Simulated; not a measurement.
Relaxed free-standing sheet of BiP (a trial structure of the honeycomb type):

```
CELL_PARAMETERS angstrom
3.83846 0.00000 0.00000
-1.91923 3.32421 0.00000
0.00000 0.00000 28.00000
ATOMIC_POSITIONS crystal
P 0.33333 0.66667 0.52656
Bi 0.66667 0.33333 0.47344
```

Computed with DFT PBE+D3(BJ), scalar-relativistic, plane waves, PAW. Cutoff 420 eV; k points 9×9×1 on the computed 2-atom cell (Γ-centred); Gaussian smearing, width 0.02 eV; no spin polarisation. No periodic images along c.

**Question.** Estimate the band gap on the sampled k points.

**Answer.** 1.47 eV.

**Question.** Estimate the least direct gap.

**Answer.** 1.52 eV.

**Question.** Estimate the ionisation potential from the Kohn-Sham band edge.

**Answer.** 5.84 eV (top face), 4.38 eV (bottom face).

**Question.** Estimate the electron affinity from the Kohn-Sham band edge.

**Answer.** 4.37 eV (top face), 2.91 eV (bottom face).

**Question.** Give the Bader charges (e).

**Answer.** P1 -0.46, Bi2 0.46.

Spin-orbit coupling is left out, which matters for the bands of heavy elements.

Run time: the PBE+D3(BJ) single point behind this (2 atoms in its input) needed 25 s (wall time) on one thread (processor not recorded). The program was a development build.
